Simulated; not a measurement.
All numbers below come from an electronic-structure code, DFT PBE, scalar-relativistic, plane waves, PAW. All cells share a 420 eV cutoff and Γ-centred k meshes spaced at most about 0.3 Å⁻¹ (about 0.25 or finer for metals, 2π included). Collinear spin in cells that started with moments and kept them past the coarse steps, no spin elsewhere.

These are static total energies at zero pressure. All come from trial cells, and lower structures may exist.

Problem. These unrelaxed guesses for MnPd₃ are each relaxed within their symmetry. Order them by the energy at which they end, lowest first.
A.

```cif
data_structure
_symmetry_space_group_name_H-M 'P6/mmm'
_symmetry_Int_Tables_number 191
_cell_length_a 4.2999
_cell_length_b 4.2999
_cell_length_c 3.4691
_cell_angle_alpha 90.000
_cell_angle_beta 90.000
_cell_angle_gamma 120.000
_cell_volume 55.55
loop_
_atom_site_label
_atom_site_type_symbol
_atom_site_symmetry_multiplicity
_atom_site_Wyckoff_symbol
_atom_site_fract_x
_atom_site_fract_y
_atom_site_fract_z
_atom_site_occupancy
Mn1 Mn 1 a 0.00000 0.00000 0.00000 1
Pd1 Pd 3 g 0.50000 0.00000 0.50000 1
```

B.

```cif
data_structure
_symmetry_space_group_name_H-M 'Im-3m'
_symmetry_Int_Tables_number 229
_cell_length_a 4.8729
_cell_length_b 4.8729
_cell_length_c 4.8729
_cell_angle_alpha 90.000
_cell_angle_beta 90.000
_cell_angle_gamma 90.000
_cell_volume 115.70
loop_
_atom_site_label
_atom_site_type_symbol
_atom_site_symmetry_multiplicity
_atom_site_Wyckoff_symbol
_atom_site_fract_x
_atom_site_fract_y
_atom_site_fract_z
_atom_site_occupancy
Mn1 Mn 2 a 0.00000 0.00000 0.00000 1
Pd1 Pd 6 b 0.50000 0.00000 0.00000 1
```

Solution. A (ends in P6/mmm, 0 meV/atom), B (ends in Im-3m, 262 meV/atom). Even the lowest end lies +0.09 eV/atom against the elements.

Another magnetic order may lie lower. Cells relaxed within their symmetry can be saddle points. The part of the Crystallography Open Database at hand lists MnPd3 in space group No. 139, which no cell shown has. Some structure types and database cells were kept out of the candidates from the start, so a known form may be missing.

Time and hardware: of two of the runs behind this (PBE cell relaxation; inputs of 4 atoms), the shorter took 1.7 min of wall time and the longer 4.1 min, on one thread of Intel Xeon Platinum 8259CL (Skylake/Cascade Lake). Launch command: `dft run input.yaml --threads 1 --pin off --max-ram 2560MiB --backend cpu --events-out ev --progress --plain --runs-dir out`. The hosts were shared with other jobs. The program was a development build.
